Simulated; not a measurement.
A band-structure calculation of Zn4TeO3 as one 8-atom ordering (P-43m) on the zincblende lattice with a plane-wave code, at the level PBE. Cell and atoms come from a relaxation with r2SCAN.

Input (YAML):
```yaml
crystal:
  lattice:
    - [4.9430416931, 0.0, 0.0]
    - [0.0, 4.9430416931, 0.0]
    - [0.0, 0.0, 4.9430416931]
  atoms:
    - { symbol: O, position: [0.5, 0.0, 0.0] }
    - { symbol: Zn, position: [0.2125325158, 0.7874674842, 0.7874674842] }
    - { symbol: O, position: [0.0, 0.5, 0.0] }
    - { symbol: Zn, position: [0.7874674842, 0.2125325158, 0.7874674842] }
    - { symbol: O, position: [0.0, 0.0, 0.5] }
    - { symbol: Zn, position: [0.7874674842, 0.7874674842, 0.2125325158] }
    - { symbol: Te, position: [0.5, 0.5, 0.5] }
    - { symbol: Zn, position: [0.2125325158, 0.2125325158, 0.2125325158] }
kpoints:
  mp_grid: { grid: [6, 6, 6] }
  band_path:
    path:
      - [[0.0, 0.0, 0.0], [-2.790702227523e-52, 0.5, 7.743786118249e-34], [0.5, 0.5, 6.980771553138e-35], [0.0, 0.0, 0.0], [0.5, 0.5, 0.5], [-2.790702227523e-52, 0.5, 7.743786118249e-34]]
      - [[0.5, 0.5, 0.5], [0.5, 0.5, 6.980771553138e-35]]
    npoints: 10
hamiltonian:
  xc: pbe
scf:
  occupations: { method: fermi_dirac, width: 0.02 }
  n_extra_bands: 6
output:
  forces: true
  stress: true
  eigenvalues: true
```

Run as `dft run input.yaml --threads 2 --pin off --max-ram 18432MiB --backend cpu --events-out ev --progress --plain --runs-dir out`. It took 11 s on 2 threads of AMD EPYC 7R13 Processor (Zen 3), with other jobs on the host; peak host memory 0.63 GiB.

Abridged output:
```
scf.n_extra_bands = 6 over 41 filled bands (N_el = 82.0): the run solves 47 bands
Functional definition: PBE
Crystal: 8 atoms, lattice volume = 120.777 Å³
Basis set: ecut = 420 eV, 2373 PW (Γ)
Symmetry: 24 space group operations
Space group: P-43m (ITA 215)
k-points: 20 of 216 (time reversal used)
preconditioner: auto → Resta (q_TF=auto, 2.558 Å⁻¹)  ε∞=8.0  [σ=0.020 eV  ℏωp=28.7 eV]
SCF 1 converged in 9 iterations: F = -21958.305931 eV  dr2 = 1.66e-8
SCF converged after 9 iterations
Free energy (F): -21958.305931 eV
Internal energy: -21958.305532 eV  (E = F + TS)
E sigma→0 (E₀):  -21958.305732 eV
Entropy (-TS):   -0.000399 eV (-0.050 meV/atom)
Fermi energy:    8.049362 eV
--- Forces (eV/Å), atoms counted from 1 ---
  atom   1  O       0.00000      0.00000      0.00000
  atom   2  Zn    -0.01282      0.01282      0.01282
  atom   3  O       0.00000      0.00000      0.00000
  atom   4  Zn      0.01282    -0.01282      0.01282
  atom   5  O       0.00000      0.00000      0.00000
  atom   6  Zn      0.01282      0.01282    -0.01282
  atom   7  Te      0.00000      0.00000      0.00000
  atom   8  Zn    -0.01282    -0.01282    -0.01282
--- Stress (GPa, compression-positive) ---
        4.100418       0.000000       0.000000
        0.000000       4.100418       0.000000
        0.000000       0.000000       4.100418
  P = ⅓ Tr σ = 4.1004 GPa (41.004 kbar)
```

Levels along the path, in eV from the valence top (v1 is the last filled band, c1 the first empty one):
```tsv
point	distance (1/Å)	v3	v2	v1	c1	c2
Γ	0.00	-0.93	0.00	0.00	0.00	3.82
·	0.13	-0.90	-0.05	-0.05	0.01	3.93
·	0.25	-1.10	-0.17	-0.17	0.26	4.11
·	0.38	-1.52	-0.33	-0.33	0.75	4.05
·	0.51	-1.97	-0.47	-0.47	1.23	3.83
X	0.64	-2.09	-0.53	-0.53	1.45	3.69
·	0.76	-1.91	-0.61	-0.53	1.55	3.82
·	0.89	-1.60	-0.81	-0.54	1.80	4.14
·	1.02	-1.45	-0.90	-0.58	2.13	4.51
·	1.14	-1.60	-0.74	-0.62	2.40	4.82
M	1.27	-1.65	-0.65	-0.65	2.50	4.97
·	1.45	-1.53	-0.85	-0.55	2.27	4.59
·	1.63	-1.56	-0.80	-0.38	1.55	4.51
·	1.81	-1.42	-0.40	-0.20	0.68	4.36
·	1.99	-0.95	-0.10	-0.06	0.06	4.02
Γ	2.17	-0.93	0.00	0.00	0.00	3.82
·	2.39	-1.05	-0.09	-0.09	0.12	4.17
·	2.61	-1.87	-0.25	-0.25	0.99	4.67
·	2.83	-1.58	-0.32	-0.32	1.95	4.04
·	3.05	-0.65	-0.23	-0.23	2.54	3.03
R	3.27	-0.13	-0.13	-0.13	2.55	2.55
·	3.45	-0.43	-0.31	-0.16	2.58	2.87
·	3.63	-0.90	-0.68	-0.26	2.42	3.60
·	3.81	-1.35	-0.85	-0.38	2.03	4.06
·	3.99	-1.82	-0.70	-0.49	1.63	3.90
X	4.17	-2.09	-0.53	-0.53	1.45	3.69
R	4.17	-0.13	-0.13	-0.13	2.55	2.55
·	4.23	-0.16	-0.16	-0.16	2.55	2.60
·	4.36	-0.35	-0.31	-0.31	2.55	2.97
·	4.49	-0.72	-0.48	-0.48	2.54	3.56
·	4.61	-1.20	-0.59	-0.59	2.52	4.25
·	4.74	-1.63	-0.64	-0.64	2.50	4.86
M	4.81	-1.65	-0.65	-0.65	2.50	4.97
```

With PBE the bands overlap by 0.02 eV (counted from 1, band 41 peaks at Γ and band 42 bottoms out at Γ–R (0.10 of the way from Γ)): no gap. The gap is the least over the mesh and the extra points. At this geometry PBE finds +4.10 GPa, compression counted positive: its own equilibrium volume is larger. The largest force is 0.02 eV/Å.

The cell comes from a prototype generator: it can be a known phase or a hypothetical one. Spin polarisation is off.

No spin-orbit coupling is included; it can move band edges with weight on the heavy atoms by tenths of an eV.

Gaps or overlaps of about a tenth of an eV are at the limit of these meshes: between the points read a gap can be smaller or closed.
